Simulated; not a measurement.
**Structures of Ba$_{2}$Mo: which is lowest?**

Plane-wave DFT with scalar-relativistic PAW potentials, cutoff 420 eV, Γ-centred meshes chosen by cell and gap, Gaussian smearing with energies taken to zero width. Every cell was relaxed (cell and atoms) in a run of its own, within the symmetry of its start. Functional: PBE.

Relaxed structures (starts from databases or built by putting these elements on another compound's sites):
A. I4_1/amd, 6 atoms in the computed cell, a = 6.023 Å, c = 12.689 Å; sites (symmetry × multiplicity) Ba 2mm. × 8, Mo -4m2 × 4; start: built
B. P4_2/nmc, 6 atoms in the computed cell, a = 5.146 Å, c = 7.921 Å; sites (symmetry × multiplicity) Ba 2mm. × 4, Mo -4m2 × 2; start: built
C. P6/mmm, 3 atoms in the computed cell, a = 5.828 Å, c = 3.112 Å; sites (symmetry × multiplicity) Ba -6m2 × 2, Mo 6/mmm × 1; start: built

Task: Rank them by energy. Could pressure change the order?

Result:
| structure | group | E − E(lowest) (meV/atom) | V (Å³/atom) | gap on mesh (eV) |
| --- | --- | --- | --- | --- |
| C | P6/mmm | 0.0 | 30.52 | 0.00 |
| B | P4_2/nmc | 31 | 34.95 | 0.00 |
| A | I4_1/amd | 78 | 38.36 | 0.00 |

C is lowest, 31 meV/atom under B. The lowest is also the densest of these, so pressure wouldn't bring one of the others in at first order. Other structures may lie lower than all of these, and vibrations aren't counted.

Spin-orbit coupling is left out, which matters for the bands of heavy elements.

Time and hardware: 3 timed runs behind this (PBE cell relaxation; inputs of 3 to 6 atoms) took 26 to 97 s of wall time each, on one thread of Intel Xeon 6975P-C (Granite Rapids). Launch command: `dft run input.yaml --threads 1 --pin off --max-ram 2560MiB --backend cpu --events-out ev --progress --plain --runs-dir out`. The hosts were shared, and the program was a development build.
